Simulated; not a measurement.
Structure search: one KInGaC6N6 candidate

All numbers below come from DFT PBE, scalar-relativistic, plane waves, PAW. Cutoff 420 eV, Gaussian smearing, Γ-centred meshes. Cell and atoms relax first on a coarse mesh and then on a finer one. In between, the cell is made exact in the group found at 0.06 Å. In metals the finer mesh still leaves noise of several meV/atom or more. The steps can't lower the symmetry of their start. No spin polarisation in the relaxation; trial moments died out in a coarse test.

Recipe of this trial structure of KInGaC6N6: cyanide-bridged rock-salt net of two metals, 1 guest cations a cell (F-43m, No. 216). Lengths were set from tabulated atomic sizes, so they are only a guess.

```
K In Ga C N
1.0
     0.00000    5.16350    5.16350
     5.16350    0.00000    5.16350
     5.16350    5.16350    0.00000
K In Ga C N
1 1 1 6 6
Direct
  0.75000 0.75000 0.75000
  0.50000 0.50000 0.50000
  0.00000 0.00000 0.00000
  0.81640 0.18360 0.18360
  0.18360 0.18360 0.81640
  0.81640 0.18360 0.81640
  0.18360 0.81640 0.81640
  0.81640 0.81640 0.18360
  0.18360 0.81640 0.18360
  0.70311 0.29689 0.29689
  0.29689 0.29689 0.70311
  0.70311 0.29689 0.70311
  0.29689 0.70311 0.70311
  0.70311 0.70311 0.29689
  0.29689 0.70311 0.29689
```

The zero of energy is the elements' standard structures at the same level (N₂ as a molecule); no fitted shifts are applied.

Q: Where does the relaxation end?

A: The symmetry stays F-43m (No. 216). The volume per atom grows by 21.6 %, from 18.4 to 22.3 Å³. The shortest distance goes from 1.17 Å (C–N) to 1.18 Å (C–N). The energy falls by about 0.19 eV/atom (the start's value is from the coarse mesh). The end is written in a standard setting, so origin, axes and order of atoms can differ from the start's. Conventional cell: a = 11.024 Å. Around K lie 12 N at 3.94 Å and 12 C at 3.95 Å (long against covalent radii, as for large ions); In has 6 N at 2.21 Å; Ga has 6 C at 2.12 Å; C is surrounded by 1 N at 1.18 Å, 1 Ga at 2.12 Å, 4 C at 3.00 Å, 1 In at 3.39 Å, 4 N at 3.92 Å, 2 K at 3.95 Å and 4 N at 4.05 Å; around N lie 1 C at 1.18 Å, 1 In at 2.21 Å, 4 N at 3.13 Å, 1 Ga at 3.30 Å, 4 C at 3.92 Å, 2 K at 3.94 Å and 4 C at 4.05 Å.

```cif
data_structure
_symmetry_space_group_name_H-M 'F-43m'
_symmetry_Int_Tables_number 216
_cell_length_a 11.0237
_cell_length_b 11.0237
_cell_length_c 11.0237
_cell_angle_alpha 90.000
_cell_angle_beta 90.000
_cell_angle_gamma 90.000
_cell_volume 1339.63
loop_
_atom_site_label
_atom_site_type_symbol
_atom_site_symmetry_multiplicity
_atom_site_Wyckoff_symbol
_atom_site_fract_x
_atom_site_fract_y
_atom_site_fract_z
_atom_site_occupancy
K1 K 4 c 0.25000 0.25000 0.25000 1
In1 In 4 b 0.50000 0.00000 0.00000 1
Ga1 Ga 4 a 0.00000 0.00000 0.00000 1
C1 C 24 f 0.19256 0.00000 0.00000 1
N1 N 24 f 0.29925 0.00000 0.00000 1
```

Q: How does it come out in energy, and is it a metal?

A: The energy over the elements is +0.41 eV/atom and the gap on the 6×6×6 mesh of the 15-atom cell is 0 eV (a metal).

It can't be a ground state, since the elements alone are lower.

The last run used Gaussian smearing of 0.10 eV. An odd number of electrons in the primitive cell allows no gap without spin; a larger cell or a magnetic state could open one. The reference form of C is held partly by dispersion forces, which this level lacks. Symmetry constrained the relaxation, so the result can be a saddle point. In all, the 3 runs took 3.7 min on 1 thread of Intel(R) Xeon(R) Platinum 8175M CPU @ 2.50GHz (Skylake/Cascade Lake), on a shared host.
